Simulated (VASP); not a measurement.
**A VASP 6.6.1 single-point calculation on K2S**

INCAR

```
EDIFF = 1E-7
ISPIN = 2
NELM = 120
LCHARG = .FALSE.
SIGMA = 0.02
LASPH = .TRUE.
ISMEAR = -1
ISIF = 2
PREC = Accurate
LREAL = .FALSE.
NSW = 0
MAGMOM = 3 -3 -3
LWAVE = .FALSE.
ENCUT = 520
IBRION = -1
NBANDS = 19
GGA = PE
```

KPOINTS

```
KPOINTS created by Atomic Simulation Environment
0
Monkhorst-Pack
6 6 6
0 0 0
```

POSCAR

```
S  K
 1.0000000000000000
     0.0000000000000000    3.7027568516259741    3.7027568516259741
     3.7027568516259741    0.0000000000000000    3.7027568516259741
     3.7027568516259741    3.7027568516259741   -0.0000000000000000
 S   K
   1   2
Cartesian
 -0.0000000000000000 -0.0000000000000000  0.0000000000000000
  1.8513784258129868  1.8513784258129868  1.8513784258129868
  5.5541352774389621  5.5541352774389621  5.5541352774389621
```

The recommended PBE PAW datasets give the neutral cell 24 valence electrons.

Command

```
mpirun -np 1 vasp_std
```

Question: How does this run end, and what does it give?

Answer: It converged. Results: pressure 0.5 GPa; magnetic moment of the cell 0.00 μB.

OSZICAR

```
N       E                     dE             d eps       ncg     rms          rms(c)
DAV:   1     0.159423698511E+03    0.15942E+03   -0.10639E+04  2128   0.106E+03
DAV:   2     0.732115278095E+01   -0.15210E+03   -0.14775E+03  2387   0.305E+02
DAV:   3    -0.490585516989E+01   -0.12227E+02   -0.12185E+02  3780   0.657E+01
DAV:   4    -0.519969672767E+01   -0.29384E+00   -0.29368E+00  3061   0.966E+00
DAV:   5    -0.521273810331E+01   -0.13041E-01   -0.13041E-01  3387   0.136E+00    0.203E+01
DAV:   6    -0.907326700847E+01   -0.38605E+01   -0.64943E+00  2606   0.133E+01    0.888E+00
DAV:   7    -0.940460088114E+01   -0.33133E+00   -0.12059E+00  2386   0.706E+00    0.478E+00
DAV:   8    -0.940021476674E+01    0.43861E-02   -0.12180E-01  2763   0.157E+00    0.257E+00
DAV:   9    -0.940270495263E+01   -0.24902E-02   -0.31873E-02  2627   0.106E+00    0.754E-01
DAV:  10    -0.941145309890E+01   -0.87481E-02   -0.12720E-02  2398   0.683E-01    0.383E-01
DAV:  11    -0.941396006374E+01   -0.25070E-02   -0.16735E-03  2715   0.240E-01    0.261E-01
DAV:  12    -0.941643412956E+01   -0.24741E-02   -0.31139E-03  2311   0.230E-01    0.815E-02
DAV:  13    -0.941667806533E+01   -0.24394E-03   -0.25332E-04  2989   0.789E-02    0.196E-02
DAV:  14    -0.941676852012E+01   -0.90455E-04   -0.11542E-04  2389   0.481E-02    0.150E-02
DAV:  15    -0.941680489487E+01   -0.36375E-04   -0.67449E-05  2406   0.303E-02    0.599E-03
DAV:  16    -0.941680659443E+01   -0.16996E-05   -0.46644E-06  2878   0.109E-02    0.223E-03
DAV:  17    -0.941680700188E+01   -0.40745E-06   -0.75160E-07  2070   0.527E-03    0.161E-03
DAV:  18    -0.941680709367E+01   -0.91786E-07   -0.11532E-07  2097   0.211E-03
   1 F= -.94168071E+01 E0= -.94168071E+01  d E =-.180872E-10  mag=    -0.0000
```

Standard output (part)

```
POSCAR found type information on POSCAR S K
 POSCAR found :  2 types and       3 ions
 LDA part: xc-table for (Slater+PW92), standard interpolation
 POSCAR, INCAR and KPOINTS ok, starting setup
 WAVECAR not read
 entering main loop
```

The shifted mesh misses Γ, so a band edge there is missed.

On sound settings PBE gives a gap of 2.38 eV on its mesh and a pressure of 0.5 GPa for the intended cell.

Time and hardware: the VASP run behind this (3 atoms in its input) took 2.2 min of wall time on one MPI rank of Intel Xeon Platinum 8488C. The host was shared with other jobs, which can slow a run.
